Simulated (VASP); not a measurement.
# B9H2N9 in VASP: a series of runs, part 2 of 2

VASP 6.6.1.

### Step 4. Single point, PBEsol

INCAR

```
SYSTEM = B9H2N9
ALGO = Fast
EDIFF = 1E-6
ENCUT = 520
GGA = PS
ISIF = 2
ISMEAR = -1
LASPH = .True.
LCHARG = .False.
LREAL = Auto
LWAVE = .False.
NBANDS = 53
NELM = 100
PREC = Accurate
SIGMA = 0.02
```

KPOINTS

```
k-points
0
Gamma
  2 2 1
  0 0 0
```

POSCAR

```
B9H2N9
1.0
    7.5300000000      0.0000000000      0.0000000000
   -3.7650000000      6.5211710000      0.0000000000
    0.0000000000      0.0000000000     12.0000000000
B N H
9 9 2
Direct
   -0.0127661953      0.0073759759      0.0726166667
   -0.0002498822      0.3337897442      0.0623666667
    0.0105327101      0.6639605065      0.0828666667
    0.3333881345     -0.0037416593      0.0752250000
    0.3363939407      0.3396935918      0.0757250000
    0.3390770282      0.6668127549      0.0742000000
    0.6518807064     -0.0109796231      0.0518916667
    0.6606732240      0.3258617202      0.0602333333
    0.6712855049      0.6664753922      0.0746500000
    0.2319994528      0.1194570730      0.0685583333
    0.2243222045      0.4417918193      0.0680166667
    0.2232364748      0.7749988461      0.0909166667
    0.5589897273      0.1022822435      0.0601333333
    0.5696233299      0.4466835788      0.0744416667
    0.5467759016      0.7715332108      0.0502250000
    0.8655497097      0.1010861393      0.0602250000
    0.8764029488      0.4261657914      0.0689666667
    0.8878578305      0.7690489944      0.0800916667
    0.0413541985      0.1245941871      0.3508166667
   -0.0893401354      0.0757686005      0.3284000000
```

Potentials or basis: VASP PAW PBE potentials, release 64 (B, N, H).

Run with:

```console
> cat potpaw_PBE.64/B/POTCAR potpaw_PBE.64/N/POTCAR potpaw_PBE.64/H/POTCAR > POTCAR
> mpirun -np 1 vasp_std > vasp.out
```

OUTCAR:

```text
SYSTEM = B9H2N9
   EDIFF = 1E-6
   ENCUT = 520
   GGA = PS
   ISIF = 2
   ISMEAR = -1
   LASPH = .True.
   LREAL = Auto
   NELM = 100
   PREC = Accurate

 ion  position               nearest neighbor table
   1  0.987  0.007  0.073-  16 1.42  18 1.56  10 1.60
   2  1.000  0.334  0.062-  17 1.41  11 1.47  16 1.52
   3  0.011  0.664  0.083-  12 1.39  18 1.49  17 1.56
   4  0.333  0.996  0.075-  12 1.46  10 1.47  13 1.48
   5  0.336  0.340  0.076-  11 1.40  10 1.44  14 1.52
   6  0.339  0.667  0.074-  15 1.38  11 1.47  12 1.47
[... 10 lines left out ...]
  17  0.876  0.426  0.069-   8 1.41   2 1.41   3 1.56
  18  0.888  0.769  0.080-   9 1.41   3 1.49   1 1.56
  19  0.041  0.125  0.351-
  20  0.911  0.076  0.328-

  LATTYP: Found a hexagonal cell.
 ALAT       =     7.5300000000
 C/A-ratio  =     1.5936254980

  Lattice vectors:

 A1 = (   7.5300000000,   0.0000000000,   0.0000000000)
 A2 = (  -3.7650000000,   6.5211710000,   0.0000000000)
 A3 = (   0.0000000000,   0.0000000000,  12.0000000000)

Analysis of symmetry for initial positions (statically):
=====================================================================
[... 196 lines left out ...]
  band No.  band energies     occupation
      1     -21.2200      2.00000
      2     -19.6114      2.00000
      3     -19.4593      2.00000
      4     -19.3280      2.00000
      5     -19.1991      2.00000
      6     -18.9925      2.00000
[... 197 lines left out ...]
     48       3.3170      0.00000
     49       3.7989      0.00000
 [bands above 49 left out]

------------------------ aborting loop because EDIFF is reached ----------------------------------------

  FORCE on cell =-STRESS in cart. coord.  units (eV):
  Direction    XX          YY          ZZ          XY          YZ          ZX
  --------------------------------------------------------------------------------------
  -------------------------------------------------------------------------------------
  Total       -1.0555285     -3.2726109     -1.4129679     -1.4896609     -0.2263584     -1.8590565
  in kB       -2.8699790     -8.8982200     -3.8418559     -4.0503838     -0.6154680     -5.0547696
  external PRESSURE =      -5.2033516 kB  Pullay stress =       0.0000000 kB

 VOLUME and BASIS-vectors are now :
 -----------------------------------------------------------------------------
  energy-cutoff  :      520.00
  volume of cell :      589.25
      direct lattice vectors                 reciprocal lattice vectors
     7.530000000  0.000000000  0.000000000     0.132802125  0.076673346  0.000000000
    -3.765000000  6.521171000  0.000000000     0.000000000  0.153346692  0.000000000
     0.000000000  0.000000000 12.000000000     0.000000000  0.000000000  0.083333333

 POSITION                                       TOTAL-FORCE (eV/Angst)
 -----------------------------------------------------------------------------------
      7.40610      0.04810      0.87140         3.661388     -2.206703     -0.338851
      6.27140      2.17670      0.74840        -0.556601     -2.174344      0.466045
     -2.42050      4.32980      0.99440        -3.766270     -2.111384     -0.372997
     -1.24050      6.49677      0.90270        -0.146919      1.059554     -0.344235
      1.25410      2.21520      0.90870         2.828101     -0.943258     -1.091446
      0.04270      4.34840      0.89040        -2.001748     -1.278443     -0.446180
[... 12 lines left out ...]
     -0.15770      0.81250      4.20980        -2.757593     -1.100636     -0.927048
      6.57200      0.49410      3.94080         2.761803      1.106369      0.919154
 -----------------------------------------------------------------------------------
    total drift:                               -0.001057     -0.007888      0.000280

  FREE ENERGIE OF THE ION-ELECTRON SYSTEM (eV)
  ---------------------------------------------------
  free  energy   TOTEN  =      -168.3073002892 eV

  energy  without entropy=     -168.3073002892  energy(sigma->0) =     -168.30730029
```

OSZICAR:

```text
N       E                     dE             d eps       ncg     rms          rms(c)
DAV:   1     0.626210101985E+03    0.62621E+03   -0.29636E+04   432   0.110E+03
DAV:   2    -0.733808603031E+02   -0.69959E+03   -0.67051E+03   624   0.269E+02
DAV:   3    -0.181698186606E+03   -0.10832E+03   -0.10757E+03   496   0.116E+02
[... 14 lines left out ...]
RMM:  18    -0.168307270960E+03   -0.71367E-04   -0.69882E-05   547   0.273E-02    0.117E-02
RMM:  19    -0.168307294316E+03   -0.23355E-04   -0.14898E-05   539   0.152E-02    0.359E-03
RMM:  20    -0.168307299196E+03   -0.48806E-05   -0.78948E-06   523   0.906E-03    0.129E-03
RMM:  21    -0.168307300236E+03   -0.10395E-05   -0.14806E-06   425   0.413E-03    0.954E-04
RMM:  22    -0.168307300289E+03   -0.53718E-07   -0.30547E-07   374   0.172E-03
   1 F= -.16830730E+03 E0= -.16830730E+03  d E =-.313303E-11
```

stdout:

```text
POSCAR found type information on POSCAR B N H
 POSCAR found :  3 types and      20 ions
 scaLAPACK will be used
 -----------------------------------------------------------------------------
|                                                                             |
|                                                                             |
|     You enforced a specific xc type in the INCAR file but a different       |
|     I HOPE YOU KNOW WHAT YOU ARE DOING!                                     |
|                                                                             |
 -----------------------------------------------------------------------------

 LDA part: xc-table for (Slater+PW92), standard interpolation
 POSCAR, INCAR and KPOINTS ok, starting setup
 FFT: planning ... GRIDC
 FFT: planning ... GRID_SOFT
 FFT: planning ... GRID
 WAVECAR not read
 entering main loop
```

It took 5.7 min on 1 thread of Intel Xeon 6975P-C (Granite Rapids), shared host; peak memory 0.58 GiB.

Results:

| Property | Result |
| --- | --- |
| Free energy | -168.3073 eV |
| Largest force | 5.686 eV/Å |
| Band gap on the k mesh | 4.41 eV, direct |

Forces in eV/Å, atoms in the order of the input:
```
B    3.661 -2.207 -0.339
B   -0.557 -2.174  0.466
B   -3.766 -2.111 -0.373
B   -0.147  1.060 -0.344
B    2.828 -0.943 -1.091
B   -2.002 -1.278 -0.446
B    1.679 -0.529  0.443
B    1.347 -0.772  1.062
B   -0.528 -0.381 -1.339
N   -2.495 -1.886  0.841
N   -1.768  0.864  0.559
N    1.629  0.339 -0.550
N   -5.576  1.112 -0.070
N   -4.231 -0.664  0.167
N    2.900 -0.569  1.208
N    4.350  2.316 -0.113
N    2.262  4.571 -0.127
N    0.409  3.248  0.056
H   -2.758 -1.101 -0.927
H    2.762  1.106  0.919
```

Levels at points of the mesh, in eV from the valence-band top:
```tsv
k point	band 33	band 34	band 35	band 36	band 37	band 38	band 39	band 40	band 41	band 42
(0.00, 0.00, 0.00)	-2.21	-1.36	-0.84	-0.08	0.00	4.41	4.57	4.78	5.75	6.07
(0.50, 0.00, 0.00)	-1.44	-1.13	-1.02	-0.84	-0.72	4.53	4.82	5.11	5.15	5.37
(0.00, 0.50, 0.00)	-1.27	-1.20	-1.04	-0.98	-0.73	4.72	4.95	5.13	5.24	5.35
(0.50, 0.50, 0.00)	-1.36	-1.09	-1.06	-0.87	-0.76	4.47	5.03	5.09	5.15	5.31
```

Caveat: the k mesh is coarse (spacing up to 0.48 Å⁻¹), so the values aren't converged; the PAW data sets were made with another functional, which shifts forces and pressure a little.

### Step 5. Single point, PBEsol

INCAR

```
SYSTEM = B9H2N9
ALGO     = Fast           ! electronic algorithm
EDIFF    = 1E-6           ! SCF threshold, eV
ENCUT    = 520            ! plane-wave cutoff, eV
GGA      = PS             ! functional
ISIF     = 2              ! what is computed and relaxed
ISMEAR   = -1             ! smearing method
LASPH    = .True.         ! aspherical terms in the spheres
LCHARG   = .False.        ! write CHGCAR
LREAL    = Auto         
LWAVE    = .False.        ! write WAVECAR
NBANDS   = 53             ! bands
NELM     = 60             ! most SCF steps
PREC     = Accurate       ! precision mode
SIGMA    = 0.02           ! smearing width, eV
```

KPOINTS is that of step 4.

POSCAR

```
B9H2N9
1.0
    7.5300000000      0.0000000000      0.0000000000
   -3.7650000000      6.5211710000      0.0000000000
    0.0000000000      0.0000000000     12.0000000000
B N H
9 9 2
Direct
    0.0087527289     -0.0164387654      0.0731666667
    0.0041800563      0.3323176160      0.0610250000
   -0.0066853751      0.6659386788      0.0824333333
    0.3390462426     -0.0017481523      0.0744166667
    0.3228971614      0.3148514278      0.0747416667
    0.3243588361      0.6609089073      0.0747000000
    0.6835925979      0.0035729779      0.0494500000
    0.6718475170      0.3369486861      0.0612916667
    0.6554294710      0.6610315847      0.0722833333
    0.2105984790      0.0893244480      0.0735000000
    0.2199283611      0.4414237872      0.0683000000
    0.2263520465      0.7772990464      0.0913916667
    0.5551129988      0.1176629167      0.0579666667
    0.5328105092      0.4285426651      0.0722916667
    0.5628385110      0.7761949503      0.0516833333
    0.9162071862      0.1179389407      0.0551500000
    0.9004493690      0.4594113542      0.0731333333
    0.8815727819      0.7761336116      0.0813083333
   -0.2158155793      0.0845707006      0.3198583333
   -0.2676890419      0.0281544526      0.3828833333
```

Potentials or basis: VASP PAW PBE potentials, release 64 (B, N, H).

Run with:

```console
> cat potpaw_PBE.64/B/POTCAR potpaw_PBE.64/N/POTCAR potpaw_PBE.64/H/POTCAR > POTCAR
> mpirun -np 1 vasp_std > vasp.out
```

OUTCAR:

```text
SYSTEM = B9H2N9
   EDIFF = 1E-6
   ENCUT = 520
   GGA = PS
   ISIF = 2
   ISMEAR = -1
   LASPH = .True.
   LREAL = Auto
   NELM = 60
   PREC = Accurate

 ion  position               nearest neighbor table
   1  0.009  0.984  0.073-  10 1.32  18 1.37  16 1.50
   2  0.004  0.332  0.061-  16 1.41  11 1.41  17 1.51
   3  0.993  0.666  0.082-  17 1.35  18 1.45  12 1.52
   4  0.339  0.998  0.074-  13 1.43  10 1.44  12 1.46
   5  0.323  0.315  0.075-  14 1.37  10 1.47  11 1.50
   6  0.324  0.661  0.075-  12 1.41  11 1.43  15 1.58
[... 10 lines left out ...]
  17  0.900  0.459  0.073-   3 1.35   8 1.50   2 1.51
  18  0.882  0.776  0.081-   1 1.37   3 1.45   9 1.48
  19  0.784  0.085  0.320-  20 0.86
  20  0.732  0.028  0.383-  19 0.86

  LATTYP: Found a hexagonal cell.
 ALAT       =     7.5300000000
 C/A-ratio  =     1.5936254980

  Lattice vectors:

 A1 = (   7.5300000000,   0.0000000000,   0.0000000000)
 A2 = (  -3.7650000000,   6.5211710000,   0.0000000000)
 A3 = (   0.0000000000,   0.0000000000,  12.0000000000)

Analysis of symmetry for initial positions (statically):
[... 194 lines left out ...]
 Fermi energy:        -3.0243140188

 k-point     1 :       0.0000    0.0000    0.0000
  band No.  band energies     occupation
      1     -21.2443      2.00000
      2     -19.6404      2.00000
      3     -19.4784      2.00000
      4     -19.2768      2.00000
      5     -19.2456      2.00000
      6     -18.9971      2.00000
[... 197 lines left out ...]
     48       3.3979      0.00000
     49       3.7939      0.00000
 [bands above 49 left out]

------------------------ aborting loop because EDIFF is reached ----------------------------------------

  FORCE on cell =-STRESS in cart. coord.  units (eV):
  Direction    XX          YY          ZZ          XY          YZ          ZX
  --------------------------------------------------------------------------------------
  -------------------------------------------------------------------------------------
  Total       -2.1739016      1.5963458     -2.7047393      1.7342097      1.0255448      1.8341676
  in kB       -5.9108325      4.3404599     -7.3541788      4.7153114      2.7884535      4.9870968
  external PRESSURE =      -2.9748504 kB  Pullay stress =       0.0000000 kB

 VOLUME and BASIS-vectors are now :
 -----------------------------------------------------------------------------
  energy-cutoff  :      520.00
  volume of cell :      589.25
      direct lattice vectors                 reciprocal lattice vectors
     7.530000000  0.000000000  0.000000000     0.132802125  0.076673346  0.000000000
    -3.765000000  6.521171000  0.000000000     0.000000000  0.153346692  0.000000000
     0.000000000  0.000000000 12.000000000     0.000000000  0.000000000  0.083333333

 POSITION                                       TOTAL-FORCE (eV/Angst)
 -----------------------------------------------------------------------------------
     -3.63720      6.41397      0.87800        -5.672050      1.598689     -0.738889
     -1.21970      2.16710      0.73230        -0.409061      1.501343      0.876939
      4.97240      4.34270      0.98920         1.708977      2.909976      0.637068
     -1.20540      6.50977      0.89300        -0.346323     -0.873370      0.199196
      1.24600      2.05320      0.89690        -2.431114      0.230900     -0.877841
     -0.04590      4.30990      0.89640         2.648292      0.937309     -0.967480
[... 12 lines left out ...]
      5.58650      0.55150      3.83830        -0.510677     -1.054406      2.152073
      5.40830      0.18360      4.59460         0.511539      1.054117     -2.169806
 -----------------------------------------------------------------------------------
    total drift:                                0.000563      0.001641     -0.001616

  FREE ENERGIE OF THE ION-ELECTRON SYSTEM (eV)
  ---------------------------------------------------
  free  energy   TOTEN  =      -168.0761029429 eV

  energy  without entropy=     -168.0761029429  energy(sigma->0) =     -168.07610294
```

Wall time 5.1 min (1 thread of Intel Xeon 6975P-C (Granite Rapids), shared host); peak memory 0.58 GiB.

What came out:

```
Free energy            : -168.0761 eV
Largest force          : 6.351 eV/Å
Band gap on the k mesh : 4.35 eV, direct
```

Forces in eV/Å, atoms in the order of the input:
```
B   -5.672  1.599 -0.739
B   -0.409  1.501  0.877
B    1.709  2.910  0.637
B   -0.346 -0.873  0.199
B   -2.431  0.231 -0.878
B    2.648  0.937 -0.967
B   -0.871  0.171  0.945
B   -1.574  0.585  1.236
B    1.512 -1.349 -0.464
N    4.913  4.007  0.372
N    1.240 -0.307  0.529
N   -1.271 -0.019 -0.771
N    3.979 -1.259 -0.519
N    4.873  2.930  0.062
N   -3.585  1.190  0.868
N   -4.074 -2.994 -0.142
N   -1.070 -5.803 -1.364
N    0.429 -3.457  0.136
H   -0.511 -1.054  2.152
H    0.512  1.054 -2.170
```

Caveat: the k mesh is coarse (spacing up to 0.48 Å⁻¹), so the values aren't converged; the PAW data sets were made with another functional, which shifts forces and pressure a little.
